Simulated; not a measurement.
Method: DFT PBE, scalar-relativistic, plane waves, PAW, and for the lanthanide a 4f-in-core norm-conserving potential. All cells share a 660 eV cutoff and Γ-centred k meshes spaced at most about 0.3 Å⁻¹ (about 0.25 or finer for metals, 2π included). No spin polarisation in the final relaxations.

Temperature and zero-point effects are left out.

Two forms of NdSb2 were relaxed alike.

A.

```xyz
3
Lattice="6.2183 0.0000 0.0000 0.0000 6.2183 0.0000 0.0000 0.0000 3.1816" Properties=species:S:1:pos:R:3 pbc="T T T"
Nd    0.0000    0.0000    1.5908
Sb    3.1092    0.0000    1.5908
Sb    0.0000    3.1092    1.5908
```

B.

```xyz
3
Lattice="5.1474 0.0000 0.0000 -2.5737 4.4578 0.0000 0.0000 0.0000 3.9147" Properties=species:S:1:pos:R:3 pbc="T T T"
Nd    0.0000    0.0000    0.0000
Sb    0.0000    2.9719    1.9574
Sb    2.5737    1.4859    1.9574
```

Question: Which form is favoured at zero pressure, and by what margin per atom?

Answer: B is lower, by 0.61 eV/atom. A has space group P4/mmm (No. 123), 41.0 Å³/atom and no gap on its mesh; B has space group P6/mmm (No. 191), 29.9 Å³/atom and no gap. Counting Sb atoms around Nd (those within 1.25 times the shortest such distance or 1.15 times the sum of covalent radii, 1.27 where that leaves under three), A has Nd 4 and B has Nd 12. B holds Sb–Sb nets (shortest 2.97 Å); in A the shortest Sb–Sb distance is 3.18 Å, near bonding range too. The denser one is the lower, and pressure would at first widen the difference. In A, around Nd lie 4 Sb at 3.11 Å and 2 Nd at 3.18 Å; around Sb lie 2 Nd at 3.11 Å and 2 Sb at 3.18 Å. In B, Nd has 12 Sb at 3.56 Å and 2 Nd at 3.91 Å; Sb is surrounded by 3 Sb at 2.97 Å, 6 Nd at 3.56 Å and 2 Sb at 3.91 Å. Both come from invented guesses. A third cell relaxed alike, in P4/mmm, lies 214 meV/atom below the lower of the two.

These runs have no spin–orbit coupling, which can matter for Sb. Cells relaxed within their symmetry can be saddle points.

The lanthanide is trivalent by construction, without f bands, f moments or other valences.

Time and hardware: 3 of the runs behind this (PBE cell relaxation; inputs of 3 atoms) needed 2.1 to 5.1 min of wall time each, on one thread of Arm Neoverse V1. Launch command: `dft run input.yaml --threads 1 --pin off --max-ram 2560MiB --backend cpu --events-out ev --progress --plain --runs-dir out`. The hosts were shared, so the times are rough. The program was a development build.
